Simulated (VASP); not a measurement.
Wanted: the native input for a VASP 6.6.1 run.

```yaml
Task: relaxation of cell and atoms
Functional: PBE
Dispersion: D3(BJ)
Potentials_or_basis: VASP PAW PBE potentials, release 64 (Si, O)
Cutoff: 600 eV
k_mesh: 5 × 5 × 4
Occupations: gaussian, width 0.05 eV
Spin: no spin polarisation
Further_INCAR_settings: ALGO = Normal; EDIFF = 1e-06; IBRION = 2; EDIFFG = -0.02; NSW = 60; ISIF = 3
```

The structure of SiO2 lies in POSCAR:

```
SiO2
1.0
    4.9130000000      0.0000000000      0.0000000000
   -2.4565000000      4.2547828088      0.0000000000
    0.0000000000      0.0000000000      5.4050000000
Si O
3 6
Direct
    0.4697000000      0.0000000000      0.3333333333
    0.0000000000      0.4697000000      0.6666666667
    0.5303000000      0.5303000000      0.0000000000
    0.4135000000      0.2669000000      0.2142333333
    0.7331000000      0.1466000000      0.5475666667
    0.8534000000      0.5865000000      0.8809000000
    0.2669000000      0.4135000000      0.7857666667
    0.1466000000      0.7331000000      0.4524333333
    0.5865000000      0.8534000000      0.1191000000
```

The cell comes from a database or a generator and needn't be the stable form of this composition.

One way to write it, as run:

INCAR

```
SYSTEM = SiO2
PREC = Accurate ; ENCUT = 600
EDIFF = 1E-6 ; ISMEAR = 0
SIGMA = 0.05 ; LREAL = .False.
LASPH = .True. ; NELM = 60
ALGO = Normal ; ISIF = 3
LWAVE = .False. ; LCHARG = .False.
GGA = PE ; IVDW = 12
IBRION = 2 ; NSW = 60
EDIFFG = -0.02
```

KPOINTS

```
Automatic mesh
0
Gamma
  5 5 4
  0 0 0
```

Potentials or basis: VASP PAW PBE potentials, release 64 (Si, O).

The run is started by

```sh
$ cat potpaw_PBE.64/Si/POTCAR potpaw_PBE.64/O/POTCAR > POTCAR
$ mpirun -np 1 vasp_std > vasp.out
```

Results of the run:

| Item | Value |
| --- | --- |
| Relaxed volume | 12.58 Å³/atom |
| Relaxed cell | a = 4.907 Å, b = 4.907 Å, c = 5.431 Å, α = 90.00°, β = 90.00°, γ = 120.00° |
| Space group after relaxing (to 0.05 Å) | P3_121 (No. 152) |
| Energy gained by relaxing | 6.9 meV/atom |
| Ionic steps | 26 |
| Pressure after relaxing | 0.0 GPa |
| Largest force after relaxing | 0.018 eV/Å |
| Band gap on the k mesh | 5.86 eV, indirect (least direct gap 6.12 eV) |
| Dispersion energy per atom | -0.143 eV |

Caveat: an odd mesh through Γ misses points on the zone boundary, where band edges often lie.

Wall time 5.2 min on 1 thread of Intel(R) Xeon(R) 6975P-C (Granite Rapids), on a shared host, peak memory 0.31 GiB.
